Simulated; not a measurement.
# PtPb (element-swapped structure): how the settings move a single-point run

How sensitive is a single-point run of PtPb (element-swapped structure) to its settings? A reference run comes first, then four runs with altered input.

Program: an electronic-structure code. Level of theory: reference: DFT PBE, plane waves, PAW, scalar-relativistic, no spin polarisation. These are calculated values, not measurements.

## 1. Starting point

Symmetry: Pmmn, No. 59, orthorhombic system. The conventional cell has a = 3.213 Å, b = 4.167 Å, c = 7.083 Å, α = 90.00°, β = 90.00°, γ = 90.00°. Pb (site symmetry mm2) is surrounded by 4 Pt at 2.65 to 2.81 Å and 4 Pb at 2.71 Å. Pt (site symmetry mm2) has 4 Pb at 2.65 to 2.81 Å as nearest neighbours.

As a file:

```cif
data_structure
_symmetry_space_group_name_H-M 'P 1'
_symmetry_Int_Tables_number 1
_cell_length_a 3.2126
_cell_length_b 4.1668
_cell_length_c 7.0831
_cell_angle_alpha 90.000
_cell_angle_beta 90.000
_cell_angle_gamma 90.000
_cell_volume 94.82
loop_
_atom_site_label
_atom_site_type_symbol
_atom_site_fract_x
_atom_site_fract_y
_atom_site_fract_z
_atom_site_occupancy
Pb1 Pb 0.25000 0.75000 0.45270 1
Pb2 Pb 0.75000 0.25000 0.54730 1
Pt1 Pt 0.25000 0.25000 0.22130 1
Pt2 Pt 0.75000 0.75000 0.77870 1
```

## 2. Baseline

input.yaml

```yaml
crystal:
  lattice:
    - [3.212633, 0.0, 0.0]
    - [0.0, 4.16675, 0.0]
    - [0.0, 0.0, 7.083067]
  atoms:
    - { symbol: Pb, position: [0.25, 0.75, 0.4527] }
    - { symbol: Pb, position: [0.75, 0.25, 0.5473] }
    - { symbol: Pt, position: [0.25, 0.25, 0.2213] }
    - { symbol: Pt, position: [0.75, 0.75, 0.7787] }
  symmetry: { tolerance: 0.0003 }
kpoints:
  mp_grid: { grid: [6, 4, 3], shift: [0, 0, 0] }
magnetization:
  spin_polarized: false
scf:
  occupations: { method: gaussian, width: 0.1352 }
hamiltonian:
  pseudopotentials: { kind: paw }
  xc: pbe
basis:
  ecutwfc: 420
output:
  forces: true
  stress: true
  eigenvalues: true
  write_density: true
  write_potential: true
  elf: true
  volumetric_format: npy
```

On the command line:

```bash
> dft run input.yaml --threads 1 --pin off --max-ram 2560MiB --backend cpu --events-out ev --progress --plain --runs-dir out
```

Log, shortened:

```text
Warning: RAYON_NUM_THREADS=1 ignored (pool sized by the plan → 1); use --threads N
[...]
Pseudopotentials: kind: paw
Pseudopotential: Pb, paw, valence charge 14, recommended cutoff 420 eV (normal), Pb.paw
Pseudopotential: Pt, paw, valence charge 18, recommended cutoff 420 eV (normal), Pt.paw
Functional definition: PBE
[...]
Crystal: 4 atoms, lattice volume = 94.816 Å³
Basis set: ecut = 420 eV, 1849 PW (Γ), exchange–correlation on 48×60×96 points (8 copies of the dense FFT grid, shifted against one another)
Bands: 39, of which v1, the nominal top of the filled ones, is band 32 counted from 1 (31 counted from 0)
Symmetry: 8 space group operations
Space group: Pmmn (ITA 59), of the structure as read, at distance tolerance 1.4e-3 Å
k-points: 24 of 72
[...]
SCF iter   1: F=—  HF=-48852.654482 eV  |F-HF|=—  |Δ(HF+E_count)|=         —  Δρ=4.08e-3  dr2=3.56e-2  ethr=1.77e-3  ⟨swp⟩=9.2  Hψ=4423  notcnv=0  defer=3
[...]
SCF iter   7: F=-48852.651483 eV  HF=-48852.651483 eV  |F-HF|=3.34e-9  |Δ(HF+E_count)|=   3.34e-8  Δρ=3.86e-6  dr2=2.13e-8  ethr=1.56e-10  ⟨swp⟩=17.2  Hψ=8084  notcnv=0
[...]
SCF converged after 7 iterations
Free energy (F): -48852.651483 eV
[...]
E sigma→0 (E₀):  -48852.640828 eV
Entropy (-TS):   -0.021311 eV (-5.328 meV/atom)
Fermi energy:    13.987023 eV
[...]
--- Forces (eV/Å), atoms counted from 1 ---
  atom   1  Pb     0.00000000     0.00000000    -2.83823484
  atom   2  Pb     0.00000000     0.00000000     2.83823484
  atom   3  Pt     0.00000000     0.00000000    -2.29125888
  atom   4  Pt     0.00000000     0.00000000     2.29125888
[...]
--- Stress (GPa, compression-positive) ---
       25.912594       0.000000       0.000000
        0.000000      47.542774       0.000000
        0.000000       0.000000      10.678614
  P = ⅓ Tr σ = 28.0447 GPa (280.447 kbar)
--- Band table (eV; the first three rows and the last of 24) ---
[...]
```

It took 3.1 s on 1 thread of Intel Xeon 6975P-C (Granite Rapids), shared host; peak memory 0.42 GiB.

## 3. Variant: xc r2scan

input.yaml, as its differences from that of step 2:

```diff
@@ -19,3 +19,3 @@
   pseudopotentials: { kind: paw }
-  xc: pbe
+  xc: r2scan
 basis:
```

On the command line:

```bash
> dft run input.yaml --threads 1 --pin off --max-ram 2560MiB --backend cpu --events-out ev --progress --plain --runs-dir out
```

Log, shortened:

```text
Warning: basis.ecutwfc = 420 eV is below the records' recommended 500 eV, and the density's cutoff is lower with it unless basis.ecutrho_ratio is high enough to keep the records' density cutoff: compare with a run at a higher cutoff
Warning: RAYON_NUM_THREADS=1 ignored (pool sized by the plan → 1); use --threads N
[...]
Pseudopotentials: kind: paw
Pseudopotential: Pb, paw, valence charge 14, recommended cutoff 500 eV (meta_gga), Pb.paw
Pseudopotential: Pt, paw, valence charge 18, recommended cutoff 500 eV (meta_gga), Pt.paw
Functional definition: r2SCAN
[...]
Crystal: 4 atoms, lattice volume = 94.816 Å³
Basis set: ecut = 420 eV, 1849 PW (Γ), exchange–correlation on 96×120×192 points (64 copies of the dense FFT grid, shifted against one another)
Bands: 39, of which v1, the nominal top of the filled ones, is band 32 counted from 1 (31 counted from 0)
Symmetry: 8 space group operations
Space group: Pmmn (ITA 59), of the structure as read, at distance tolerance 1.4e-3 Å
k-points: 24 of 72
[...]
SCF iter   1: F=—  HF=-48909.217689 eV  |F-HF|=—  |Δ(HF+E_count)|=         —  Δρ=1.31e-2  dr2=2.60e-1  dr2_τ=6.16e-2  ethr=1.77e-3  ⟨swp⟩=9.4  Hψ=4456  notcnv=0  defer=3
[...]
SCF iter   8: F=-48909.257988 eV  HF=-48909.257988 eV  |F-HF|=3.68e-9  |Δ(HF+E_count)|=   2.72e-7  Δρ=3.64e-6  dr2=1.98e-8  dr2_τ=1.16e-9  ethr=1.56e-10  ⟨swp⟩=18.1  Hψ=8078  notcnv=0
[...]
SCF converged after 8 iterations
Free energy (F): -48909.257988 eV
[...]
E sigma→0 (E₀):  -48909.246969 eV
Entropy (-TS):   -0.022038 eV (-5.510 meV/atom)
Fermi energy:    13.914700 eV
[...]
--- Forces (eV/Å), atoms counted from 1 ---
  atom   1  Pb     0.00000000     0.00000000    -2.78590685
  atom   2  Pb     0.00000000     0.00000000     2.78590685
  atom   3  Pt     0.00000000     0.00000000    -1.95171577
  atom   4  Pt     0.00000000     0.00000000     1.95171577
[...]
--- Stress (GPa, compression-positive) ---
       24.286460       0.000000       0.000000
        0.000000      44.983223       0.000000
        0.000000       0.000000       7.451285
  P = ⅓ Tr σ = 25.5737 GPa (255.737 kbar)
--- Band table (eV; the first three rows and the last of 24) ---
[...]
```

Run time: 6 s. Hardware: 1 thread of Intel Xeon 6975P-C (Granite Rapids), shared host; peak memory 0.58 GiB.

A change of functional puts the total energy on another scale; the pressure goes from 28.0 to 25.6 GPa and the largest force goes from 2.84 to 2.79 eV/Å. The cutoff is under what these potentials recommend, as the log warns, so basis error is mixed in. Cost: 8 SCF cycles against 7, 6 s against 3.1 s.

## 4. Changing settings: mp_grid.shift [0.5, 0.5, 0.5]

input.yaml, as its differences from that of step 2:

```diff
@@ -12,3 +12,3 @@
 kpoints:
-  mp_grid: { grid: [6, 4, 3], shift: [0, 0, 0] }
+  mp_grid: { grid: [6, 4, 3], shift: [0.5, 0.5, 0.5] }
 magnetization:
```

On the command line:

```bash
> dft run input.yaml --threads 1 --pin off --max-ram 2560MiB --backend cpu --events-out ev --progress --plain --runs-dir out
```

Log, shortened:

```text
Warning: RAYON_NUM_THREADS=1 ignored (pool sized by the plan → 1); use --threads N
[...]
Pseudopotentials: kind: paw
Pseudopotential: Pb, paw, valence charge 14, recommended cutoff 420 eV (normal), Pb.paw
Pseudopotential: Pt, paw, valence charge 18, recommended cutoff 420 eV (normal), Pt.paw
Functional definition: PBE
[...]
Crystal: 4 atoms, lattice volume = 94.816 Å³
Basis set: ecut = 420 eV, 1849 PW (Γ), exchange–correlation on 48×60×96 points (8 copies of the dense FFT grid, shifted against one another)
Bands: 39, of which v1, the nominal top of the filled ones, is band 32 counted from 1 (31 counted from 0)
Symmetry: 8 space group operations
Space group: Pmmn (ITA 59), of the structure as read, at distance tolerance 1.4e-3 Å
k-points: 12 of 72
[...]
SCF iter   1: F=—  HF=-48852.661004 eV  |F-HF|=—  |Δ(HF+E_count)|=         —  Δρ=6.07e-3  dr2=6.53e-2  ethr=1.77e-3  ⟨swp⟩=8.2  Hψ=2213  notcnv=0
[...]
SCF iter   7: F=-48852.649784 eV  HF=-48852.649784 eV  |F-HF|=2.01e-8  |Δ(HF+E_count)|=   3.31e-7  Δρ=5.24e-6  dr2=2.14e-8  ethr=1.56e-10  ⟨swp⟩=17.6  Hψ=4262  notcnv=0
[...]
SCF converged after 7 iterations
Free energy (F): -48852.649784 eV
[...]
E sigma→0 (E₀):  -48852.636700 eV
Entropy (-TS):   -0.026169 eV (-6.542 meV/atom)
Fermi energy:    13.814552 eV
[...]
--- Forces (eV/Å), atoms counted from 1 ---
  atom   1  Pb     0.00000000     0.00000000    -3.07674236
  atom   2  Pb     0.00000000     0.00000000     3.07674236
  atom   3  Pt     0.00000000     0.00000000    -1.73435984
  atom   4  Pt     0.00000000     0.00000000     1.73435984
[...]
--- Stress (GPa, compression-positive) ---
       27.791947       0.000000       0.000000
        0.000000      48.161578       0.000000
        0.000000       0.000000       6.047442
  P = ⅓ Tr σ = 27.3337 GPa (273.337 kbar)
--- Band table (eV; the first three rows and the last of 12) ---
[...]
```

Wall time 1.8 s (1 thread of Intel Xeon 6975P-C (Granite Rapids), shared host); peak memory 0.41 GiB.

Changing the k-point mesh moves the energy by +0.4 meV/atom, and the pressure goes from 28.0 to 27.3 GPa and the largest force goes from 2.84 to 3.08 eV/Å. The energy is not variational in the mesh, so the sign tells nothing. Cost: 1.8 s against 3.1 s.

## 5. Changed: ecutrho_ratio 12

input.yaml, as its differences from that of step 2:

```diff
@@ -22,2 +22,3 @@
   ecutwfc: 420
+  ecutrho_ratio: 12
 output:
@@ -26,5 +27 @@
   eigenvalues: true
-  write_density: true
-  write_potential: true
-  elf: true
-  volumetric_format: npy
```

On the command line:

```bash
> dft run input.yaml --threads 1 --pin off --max-ram 2560MiB --backend cpu --events-out ev --progress --plain --runs-dir out
```

Log, shortened:

```text
Warning: RAYON_NUM_THREADS=1 ignored (pool sized by the plan → 1); use --threads N
[...]
Pseudopotentials: kind: paw
Pseudopotential: Pb, paw, valence charge 14, recommended cutoff 420 eV (normal), Pb.paw
Pseudopotential: Pt, paw, valence charge 18, recommended cutoff 420 eV (normal), Pt.paw
Functional definition: PBE
[...]
Crystal: 4 atoms, lattice volume = 94.816 Å³
Basis set: ecut = 420 eV, 1849 PW (Γ), exchange–correlation on 80×100×180 points (8 copies of the dense FFT grid, shifted against one another)
Bands: 39, of which v1, the nominal top of the filled ones, is band 32 counted from 1 (31 counted from 0)
Symmetry: 8 space group operations
Space group: Pmmn (ITA 59), of the structure as read, at distance tolerance 1.4e-3 Å
k-points: 24 of 72
[...]
SCF iter   1: F=—  HF=-48852.654647 eV  |F-HF|=—  |Δ(HF+E_count)|=         —  Δρ=4.10e-3  dr2=3.57e-2  ethr=1.77e-3  ⟨swp⟩=9.2  Hψ=4418  notcnv=0  defer=3
[...]
SCF iter   7: F=-48852.651476 eV  HF=-48852.651476 eV  |F-HF|=3.94e-9  |Δ(HF+E_count)|=   3.05e-8  Δρ=3.92e-6  dr2=2.16e-8  ethr=1.56e-10  ⟨swp⟩=11.5  Hψ=4823  notcnv=0
[...]
SCF converged after 7 iterations
Free energy (F): -48852.651476 eV
[...]
E sigma→0 (E₀):  -48852.640820 eV
Entropy (-TS):   -0.021311 eV (-5.328 meV/atom)
Fermi energy:    13.987024 eV
[...]
--- Forces (eV/Å), atoms counted from 1 ---
  atom   1  Pb     0.00000000     0.00000000    -2.83823206
  atom   2  Pb     0.00000000     0.00000000     2.83823206
  atom   3  Pt     0.00000000     0.00000000    -2.29125750
  atom   4  Pt     0.00000000     0.00000000     2.29125750
[...]
--- Stress (GPa, compression-positive) ---
       25.912585       0.000000       0.000000
        0.000000      47.542771       0.000000
        0.000000       0.000000      10.678602
  P = ⅓ Tr σ = 28.0447 GPa (280.447 kbar)
--- Band table (eV; the first three rows and the last of 24) ---
[...]
```

Wall time 3.2 s (1 thread of Intel Xeon 6975P-C (Granite Rapids), shared host); peak memory 0.6 GiB.

Changing the numerical grids hardly moves the energy: 0.0 meV/atom.

## 6. Changed: occupations.method tetrahedron, ecutrho_ratio 9, width left out

input.yaml, as its differences from that of step 2:

```diff
@@ -16,3 +16,3 @@
 scf:
-  occupations: { method: gaussian, width: 0.1352 }
+  occupations: { method: tetrahedron }
 hamiltonian:
@@ -22,2 +22,3 @@
   ecutwfc: 420
+  ecutrho_ratio: 9
 output:
@@ -26,5 +27 @@
   eigenvalues: true
-  write_density: true
-  write_potential: true
-  elf: true
-  volumetric_format: npy
```

On the command line:

```bash
> dft run input.yaml --threads 1 --pin off --max-ram 2560MiB --backend cpu --events-out ev --progress --plain --runs-dir out
```

Log, shortened:

```text
Warning: output.forces, output.stress, relax.cell or npt_langevin: where a Kohn–Sham band that disperses or a degenerate level is filled in part under the method tetrahedron, the forces or the stress that this run publishes need not agree with its energy (scf.occupations.method in the [...]
Warning: RAYON_NUM_THREADS=1 ignored (pool sized by the plan → 1); use --threads N
band count auto-derived: 40 (N_el = 64.0; filled up to band 32; 39 by the electrons, moments and atoms)
[...]
Pseudopotentials: kind: paw
Pseudopotential: Pb, paw, valence charge 14, recommended cutoff 420 eV (normal), Pb.paw
Pseudopotential: Pt, paw, valence charge 18, recommended cutoff 420 eV (normal), Pt.paw
Functional definition: PBE
[...]
Crystal: 4 atoms, lattice volume = 94.816 Å³
Basis set: ecut = 420 eV, 1849 PW (Γ), exchange–correlation on 72×90×144 points (8 copies of the dense FFT grid, shifted against one another)
Bands: 40, of which v1, the nominal top of the filled ones, is band 32 counted from 1 (31 counted from 0)
Symmetry: 8 space group operations
[...]
SCF iter   8: F=-48852.641429 eV  HF=-48852.641429 eV  |F-HF|=5.72e-9  |Δ(HF+E_count)|=   3.54e-6  Δρ=4.32e-6  dr2=2.77e-8  ethr=1.56e-10  ⟨swp⟩=8.9  Hψ=4294  notcnv=0
[...]
SCF converged after 8 iterations
Stability not checked: this state was not tested for a lower state beside it, because cold or Methfessel-Paxton smearing, or corrected tetrahedra, fill the levels in a way that the test cannot read (fill_not_monotonic; see scf.lower_state_search)
Free energy (F): -48852.641429 eV
[...]
E sigma→0 (E₀):  -48852.641429 eV
Entropy (-TS):   -0.000531 eV (-0.133 meV/atom)
Fermi energy:    14.056966 eV
[...]
--- Forces (eV/Å), atoms counted from 1 ---
  atom   1  Pb     0.00000000     0.00000000    -2.91929471
  atom   2  Pb     0.00000000     0.00000000     2.91929471
  atom   3  Pt     0.00000000     0.00000000    -2.21303768
  atom   4  Pt     0.00000000     0.00000000     2.21303768
[...]
--- Stress (GPa, compression-positive) ---
       26.590389       0.000000       0.000000
        0.000000      47.650159       0.000000
        0.000000       0.000000      10.656590
  P = ⅓ Tr σ = 28.2990 GPa (282.990 kbar)
--- Band table (eV; the first three rows and the last of 24) ---
[...]
```

Run time: 2.9 s. Hardware: 1 thread of Intel Xeon 6975P-C (Granite Rapids), shared host; peak memory 0.53 GiB.

Changing the smearing and numerical grids moves the energy by -0.2 meV/atom (σ→0 values), and the largest force goes from 2.84 to 2.92 eV/Å.

## 7. Side by side

| run | ending | energy change | pressure (GPa) | gap (eV) | force (eV/Å) | cycles | time |
| --- | --- | --- | --- | --- | --- | --- | --- |
| reference | converged | 0 | 28.0 | 0.00 | 2.84 | 7 | 3.1 s |
| 1: xc r2scan | converged | not comparable | 25.6 | 0.00 | 2.79 | 8 | 6 s |
| 2: mp_grid.shift [0.5, 0.5, 0.5] | converged | +0.4 meV/atom | 27.3 | 0.00 | 3.08 | 7 | 1.8 s |
| 3: ecutrho_ratio 12 | converged | 0.0 meV/atom | 28.0 | 0.00 | 2.84 | 7 | 3.2 s |
| 4: occupations.method tetrahedron, ecutrho_ratio 9, width left out | converged | -0.2 meV/atom (σ→0) | 28.3 | 0.00 | 2.92 | 8 | 2.9 s |

Times don't compare one to one where runs were asked for different outputs or read a saved state (see the inputs); cycles may leave out searches for a lower state.

Residual by cycle in the longest SCF loop of each run; runs are numbered as in the table. The quantity is the density residual dr2, in eV.

| cycle | reference | run 1 | run 2 | run 3 | run 4 |
| --- | --- | --- | --- | --- | --- |
| 1 | 0.0356 | 0.26 | 0.0653 | 0.0357 | 0.0176 |
| 2 | 0.0182 | 0.0937 | 0.0222 | 0.0179 | 0.00626 |
| 3 | 0.00124 | 0.00537 | 0.00319 | 0.00123 | 9.2e-4 |
| 4 | 3.9e-5 | 4.0e-4 | 1.7e-4 | 3.9e-5 | 1.9e-4 |
| 5 | 3.6e-6 | 2.0e-5 | 1.3e-5 | 3.5e-6 | 3.6e-5 |
| 6 | 1.1e-7 | 2.7e-6 | 3.3e-7 | 1.1e-7 | 4.2e-6 |
| 7 | 2.1e-8 | 2.4e-7 | 2.1e-8 | 2.2e-8 | 2.8e-7 |
| 8 | - | 2.0e-8 | - | - | 2.8e-8 |

**Reading.** Run 1 ran under the cutoff that the potentials recommend, as the log warns, so basis error is mixed into its values. The structure is not at rest: the sound run finds 28 GPa, so these are no properties of the relaxed crystal. 

The reference is no final answer either: it is run without spin, though an odd electron count or open d shells could carry moments; the structure is made up and not relaxed.
